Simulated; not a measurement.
The calculation used an electronic-structure code, DFT PBE, scalar-relativistic, plane waves, PAW. All cells share a 420 eV cutoff and Γ-centred k meshes spaced at most about 0.3 Å⁻¹ (about 0.25 or finer for metals, 2π included). No spin polarisation.

These are static total energies at zero pressure.

Two forms of Ti3H2 were relaxed alike.

1.

```cif
data_structure
_symmetry_space_group_name_H-M 'P-3m1'
_symmetry_Int_Tables_number 164
_cell_length_a 2.9377
_cell_length_b 2.9377
_cell_length_c 7.2616
_cell_angle_alpha 90.000
_cell_angle_beta 90.000
_cell_angle_gamma 120.000
_cell_volume 54.27
loop_
_atom_site_label
_atom_site_type_symbol
_atom_site_symmetry_multiplicity
_atom_site_Wyckoff_symbol
_atom_site_fract_x
_atom_site_fract_y
_atom_site_fract_z
_atom_site_occupancy
Ti1 Ti 1 a 0.00000 0.00000 0.00000 1
Ti2 Ti 2 d 0.33333 0.66667 0.65890 1
H1 H 2 d 0.33333 0.66667 0.16531 1
```

2.

```cif
data_structure
_symmetry_space_group_name_H-M 'P-1'
_symmetry_Int_Tables_number 2
_cell_length_a 2.8148
_cell_length_b 3.0176
_cell_length_c 7.2313
_cell_angle_alpha 83.322
_cell_angle_beta 89.891
_cell_angle_gamma 64.502
_cell_volume 54.99
loop_
_atom_site_label
_atom_site_type_symbol
_atom_site_symmetry_multiplicity
_atom_site_Wyckoff_symbol
_atom_site_fract_x
_atom_site_fract_y
_atom_site_fract_z
_atom_site_occupancy
Ti1 Ti 2 i 0.20622 0.64439 0.65457 1
Ti2 Ti 1 a 0.00000 0.00000 0.00000 1
H1 H 2 i 0.66709 0.67962 0.86139 1
```

Problem. Which form is favoured at zero pressure, and by what margin per atom?

Solution. They are level within the accuracy (6 meV/atom apart, with cell 1 the lower in these runs). Cell 1 has space group P-3m1 (No. 164), 10.9 Å³/atom and no gap on its mesh; cell 2 has space group P-1 (No. 2), 11.0 Å³/atom and no gap. Counting H atoms around Ti (those within 1.25 times the shortest such distance or 1.15 times the sum of covalent radii, 1.27 where that leaves under three; a slash parts the counts of unlike sites), cell 1 has Ti 3/6 and cell 2 has Ti 2/6. Origin: cell 1, invented; cell 2, invented, then shaken at random and relaxed again.

For metals, differences of a few meV/atom aren't resolved. With hydrogen, zero-point motion can shift such differences by 10 meV/atom or more. Cells relaxed within their symmetry can be saddle points.
